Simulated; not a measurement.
Level of theory: DFT PBE, scalar-relativistic, plane waves, PAW. Cutoff 420 eV, Γ-centred meshes of about 0.25 Å⁻¹ or finer for metals and 0.3 Å⁻¹ for insulators (2π included), Gaussian smearing. These runs have no spin polarisation.

A search over trial structures of Zr2CrN2 gave this relaxed cell.

```cif
data_structure
_symmetry_space_group_name_H-M 'P4/nmm:1'
_symmetry_Int_Tables_number 129
_cell_length_a 3.2064
_cell_length_b 3.2064
_cell_length_c 11.9085
_cell_angle_alpha 90.000
_cell_angle_beta 90.000
_cell_angle_gamma 90.000
_cell_volume 122.43
loop_
_atom_site_label
_atom_site_type_symbol
_atom_site_symmetry_multiplicity
_atom_site_Wyckoff_symbol
_atom_site_fract_x
_atom_site_fract_y
_atom_site_fract_z
_atom_site_occupancy
Zr1 Zr 2 c 0.00000 0.50000 0.89930 1
Zr2 Zr 2 c 0.00000 0.50000 0.29424 1
Cr1 Cr 2 c 0.00000 0.50000 0.54884 1
N1 N 2 c 0.00000 0.50000 0.71369 1
N2 N 2 c 0.00000 0.50000 0.09566 1
```

Task: Does it survive phonon and random-displacement tests?

Result: As far as tested, yes. The phonons on a 2×2×1 q mesh of the computed 10-atom cell show no imaginary mode. (Phonon run: 10×10×4 k mesh, Gaussian smearing of 0.10 eV.) After random moves of the atoms it relaxes back. The optical modes at Γ run from 98 to 578 cm⁻¹. Zr on its first site is surrounded by 6 N at 2.21–2.34 Å and 12 Zr at 3.21–3.30 Å; around Zr on its second site lie 5 N at 2.27–2.36 Å, 5 Cr at 2.94–3.03 Å and 8 Zr at 3.21–3.23 Å; Cr has 1 N at 1.96 Å, 4 Cr at 2.55 Å and 5 Zr at 2.94–3.03 Å; around N on its first site lie 1 Cr at 1.96 Å and 5 Zr at 2.21–2.27 Å; 1 more site not described.

Spin polarisation was left out, though Cr can carry moments; a magnetic state may lie lower. Phonons of metals hang on the k mesh and the smearing.

Wall time of the runs, where recorded: PBE cell relaxation (10 atoms), 90 s on one thread; PBE phonon run, 9.2 min on 3 threads. They ran on Intel Xeon 6975P-C (Granite Rapids). Launch command of the longer: `dft run input.yaml --threads 3 --pin off --max-ram 7680MiB --backend cpu --events-out ev --progress --plain --runs-dir out`. This isn't a like-for-like benchmark. The hosts were shared, so the times are rough. The program was a development build.
